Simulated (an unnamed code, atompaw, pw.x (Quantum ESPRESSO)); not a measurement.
**Equation-of-state test of one PAW (atompaw) potential (gold)**

```
Element                 : Au
Generator               : atompaw 4.2.0.5
Type                    : PAW
Functional              : PBEsol
Relativity              : scalar-relativistic
Frozen core             : [Xe] 4f14
Valence charge          : 11
Reference configuration : 5d10 6s1 6p0
Partial waves           : 6s (bound): rc 2.65 bohr; 6s channel at 0.8 Ry: rc 2.65 bohr; 6p (bound, empty): rc 2.95 bohr; 6p channel at 1 Ry: rc 2.95 bohr; 5d (bound): rc 2.95 bohr; 5d channel at 2.95 Ry: rc 1.35 bohr; 5f channel at 0.4 Ry: rc 2.70 bohr; 5f channel at 2.5 Ry: rc 2.70 bohr
Local potential         : bessel scheme, radius 2.55 bohr
Core correction         : smooth core density matched at 2.40 bohr
Augmentation charge     : sinc compensation charge, radius 2.60 bohr; PAW radius 2.95 bohr; waves and projectors: custom rrkj vanderbiltortho
```

Crystal test: fcc Au in pw.x 7.5, no spin, 14³ k-points, Fermi–Dirac smearing 0.01 Ry, cutoffs 40/400 Ry. The reference is all-electron LAPW (unnamed code) with the same functional, mesh and smearing; V0 and B0 come from Birch–Murnaghan fits to the pressures at five volumes. Errors are pseudo minus all-electron; Δ is the rms difference of the E(V) curves that follow from these fits, minima aligned, over ±6 % about the mean V0. Mesh and smearing are coarse, so the numbers serve the comparison and aren't converged zero-temperature values; the lattice is a test structure that the element need not adopt.

All-electron: a0 = 4.083 Å (V0 = 17.02 Å³/atom), B0 = 175.2 GPa.

Q: How far does the potential miss the all-electron equation of state?

A: mean pressure error (GPa): +2.05; a0 (Å): 4.099; a0 error (%): +0.39; B0 error (%): -2.4; Δ (meV/atom): 7.6. The largest radius (2.95 bohr) exceeds half the bond length (2.73 bohr), so the spheres overlap, which is one possible source of error among others.

```json
{"V (Å³/atom)": "16.240", "P all-electron (GPa)": "9.36", "P pseudo (GPa)": "11.83"}
{"V (Å³/atom)": "16.668", "P all-electron (GPa)": "3.84", "P pseudo (GPa)": "6.07"}
{"V (Å³/atom)": "17.095", "P all-electron (GPa)": "-0.81", "P pseudo (GPa)": "1.21"}
{"V (Å³/atom)": "17.522", "P all-electron (GPa)": "-4.72", "P pseudo (GPa)": "-2.88"}
{"V (Å³/atom)": "17.950", "P all-electron (GPa)": "-8.01", "P pseudo (GPa)": "-6.32"}
```

Q: At the middle volume, how do free energy and pressure move when the wave cutoff is lowered (ecutrho held at 400 Ry)?

A:

| cutoff (Ry) | shift of F (meV/atom) | shift of P (GPa) |
| --- | --- | --- |
| 18 | +303.7 | +6.22 |
| 24 | +154.0 | +1.94 |
| 32 | +38.9 | +0.18 |

The run at the middle volume (104 k-points, 7 iterations) took about 19 s on one core of a shared host (Intel(R) Xeon(R) Platinum 8488C, 192 threads, 1488 GiB, load 78).
